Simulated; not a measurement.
Si2SnSe2 (P-3m1)

Level of theory: DFT PBE, scalar-relativistic, plane waves, PAW.

Settings: cutoff 420 eV, Γ-centred mesh 12×12×6 on the computed 5-atom cell, Gaussian smearing of 0.10 eV; no spin polarisation.

The structure is relaxed at this level of theory with its symmetry kept, and needn't be the ground state of this composition.

```yaml
crystal:
  lattice:
    - [4.08523, 0.00000, 0.00000]
    - [-2.04261, 3.53791, 0.00000]
    - [0.00000, 0.00000, 8.91690]
  atoms:
    - { symbol: Si, position: [0.33333, 0.66667, 0.46194] }
    - { symbol: Si, position: [0.66667, 0.33333, 0.53806] }
    - { symbol: Sn, position: [0.00000, 0.00000, 0.00000] }
    - { symbol: Se, position: [0.33333, 0.66667, 0.20078] }
    - { symbol: Se, position: [0.66667, 0.33333, 0.79922] }
```

| Item | Value |
| --- | --- |
| Space group | P-3m1 (No. 164) |
| Volume per atom | 25.78 Å³ |
| Formation energy from the elements' standard states (uncorrected) | -0.166 eV/atom |
| Kohn–Sham band gap | 0.12 eV |
| Orbital (Löwdin) character of the top 1 eV of the valence band | Se 4p 59 %, Si 3p 18 %, Sn 5s 13 % |
| Orbital (Löwdin) character of the lowest 1 eV of the conduction band | Si 3p 38 %, Sn 5p 23 %, Si 3s 12 %, Se 4p 11 %, Se 4s 8 %, unprojected 7 % |
| Bader charge by site (e) | Si (2 in the cell) 0.48, Sn (1 in the cell) 0.92, Se (2 in the cell) -0.94 |

The cell was found from a structure generator's guess, not taken from experiment. Kohn–Sham gaps at this level usually fall short of measured ones. Löwdin shares on free-atom orbitals overweight diffuse shells in the empty bands.

Wall time of the runs with 5 atoms in the input, where recorded: PBE single point, 95 s; PBE cell relaxation, 6.2 min. They ran on one thread of Intel Xeon Platinum 8488C (Sapphire Rapids). Launch command: `dft run input.yaml --threads 1 --pin off --max-ram 2560MiB --backend cpu --events-out ev --progress --plain --runs-dir out`. Each time covers all that its run computed. The hosts were shared, and the program was a development build.
